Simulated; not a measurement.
## Rocksalt alloy of PbTe and SnTe (6 of 32 Pb sites exchanged), 64 atoms

PAW, plane waves. PBEsol relaxation of volume and atoms (shape held) at the single k point (¼, ¼, ¼) without its symmetry partners; single points on the relaxed atoms at the Γ point alone, onto which points of the small cell's zone fold. Arrangement: quasirandom. No spin–orbit coupling unless named.

Relaxed structure:

```yaml
crystal:
  lattice:
    - [12.83719, 0.00000, 0.00000]
    - [0.00000, 12.83719, 0.00000]
    - [0.00000, 0.00000, 12.83719]
  atoms:
    - { symbol: Te, position: [0.24687, 0.99915, 0.00032] }
    - { symbol: Te, position: [0.24989, 0.99951, 0.50001] }
    - { symbol: Te, position: [0.24951, 0.49910, 0.00015] }
    - { symbol: Te, position: [0.24968, 0.49952, 0.50009] }
    - { symbol: Te, position: [0.75268, 0.99866, 0.00229] }
    - { symbol: Te, position: [0.75016, 0.99956, 0.49631] }
    - { symbol: Te, position: [0.74976, 0.49848, 0.00001] }
    - { symbol: Te, position: [0.74967, 0.49956, 0.49969] }
    - { symbol: Te, position: [0.99879, 0.24647, 0.00040] }
    - { symbol: Te, position: [0.99948, 0.24922, 0.50025] }
    - { symbol: Te, position: [0.99836, 0.75251, 0.00002] }
    - { symbol: Te, position: [0.99955, 0.74946, 0.49987] }
    - { symbol: Te, position: [0.49861, 0.24978, 0.99974] }
    - { symbol: Te, position: [0.49955, 0.24971, 0.49961] }
    - { symbol: Te, position: [0.49823, 0.75011, 0.99981] }
    - { symbol: Te, position: [0.49960, 0.74973, 0.49970] }
    - { symbol: Te, position: [0.99684, 0.99978, 0.24719] }
    - { symbol: Te, position: [0.99918, 0.99911, 0.75328] }
    - { symbol: Te, position: [0.99941, 0.49980, 0.24999] }
    - { symbol: Te, position: [0.99928, 0.49908, 0.75035] }
    - { symbol: Te, position: [0.50274, 0.99947, 0.24963] }
    - { symbol: Te, position: [0.49936, 0.99937, 0.75002] }
    - { symbol: Te, position: [0.49961, 0.49950, 0.24986] }
    - { symbol: Te, position: [0.49918, 0.49937, 0.75001] }
    - { symbol: Te, position: [0.24996, 0.24973, 0.24688] }
    - { symbol: Te, position: [0.24872, 0.24892, 0.75332] }
    - { symbol: Te, position: [0.24977, 0.75005, 0.24685] }
    - { symbol: Te, position: [0.24870, 0.74904, 0.75338] }
    - { symbol: Te, position: [0.75004, 0.24654, 0.24685] }
    - { symbol: Te, position: [0.74887, 0.24886, 0.75327] }
    - { symbol: Te, position: [0.74971, 0.75254, 0.24662] }
    - { symbol: Te, position: [0.74869, 0.74913, 0.75303] }
    - { symbol: Sn, position: [0.00243, 0.00116, 0.00087] }
    - { symbol: Sn, position: [0.25228, 0.25203, 0.00089] }
    - { symbol: Sn, position: [0.25256, 0.75216, 0.00095] }
    - { symbol: Sn, position: [0.75270, 0.25155, 0.00121] }
    - { symbol: Sn, position: [0.75318, 0.75270, 0.00155] }
    - { symbol: Sn, position: [0.75027, 0.00070, 0.24986] }
    - { symbol: Pb, position: [0.00044, 0.99993, 0.50093] }
    - { symbol: Pb, position: [0.00136, 0.50127, 0.00047] }
    - { symbol: Pb, position: [0.00014, 0.50002, 0.50056] }
    - { symbol: Pb, position: [0.50257, 0.00121, 0.00078] }
    - { symbol: Pb, position: [0.50071, 0.00033, 0.50031] }
    - { symbol: Pb, position: [0.50153, 0.50114, 0.00033] }
    - { symbol: Pb, position: [0.50019, 0.50016, 0.50030] }
    - { symbol: Pb, position: [0.25017, 0.25011, 0.50077] }
    - { symbol: Pb, position: [0.25047, 0.75011, 0.50107] }
    - { symbol: Pb, position: [0.75027, 0.25006, 0.50113] }
    - { symbol: Pb, position: [0.75045, 0.75043, 0.50102] }
    - { symbol: Pb, position: [0.24995, 0.00042, 0.25018] }
    - { symbol: Pb, position: [0.24979, 0.99997, 0.75109] }
    - { symbol: Pb, position: [0.24992, 0.50045, 0.25023] }
    - { symbol: Pb, position: [0.25015, 0.49987, 0.75075] }
    - { symbol: Pb, position: [0.75028, 0.00012, 0.75082] }
    - { symbol: Pb, position: [0.74999, 0.50074, 0.24991] }
    - { symbol: Pb, position: [0.75015, 0.50010, 0.75079] }
    - { symbol: Pb, position: [0.00031, 0.25024, 0.25021] }
    - { symbol: Pb, position: [0.99982, 0.24990, 0.75128] }
    - { symbol: Pb, position: [0.00045, 0.75089, 0.24984] }
    - { symbol: Pb, position: [0.99997, 0.75014, 0.75076] }
    - { symbol: Pb, position: [0.50081, 0.25000, 0.24980] }
    - { symbol: Pb, position: [0.49982, 0.24998, 0.75037] }
    - { symbol: Pb, position: [0.50076, 0.75028, 0.24976] }
    - { symbol: Pb, position: [0.49995, 0.75012, 0.75028] }
```

(1) What are the mean bond lengths by pair (pairs within 1.2 times the sum of covalent radii, less contacts 15 % beyond the pair's median; cation–cation pairs of compounds aside; long ionic contacts are cut short by that bound)?

(2) What gap lies between the top filled and the lowest empty level in the single points?

Results:

(1) Pb–Te 3.215 ± 0.018 Å (standard deviation, 156 bonds); Sn–Te 3.188 ± 0.040 Å (standard deviation, 36 bonds).

(2) HSE06 0.68 eV (54 s on NVIDIA GB200).
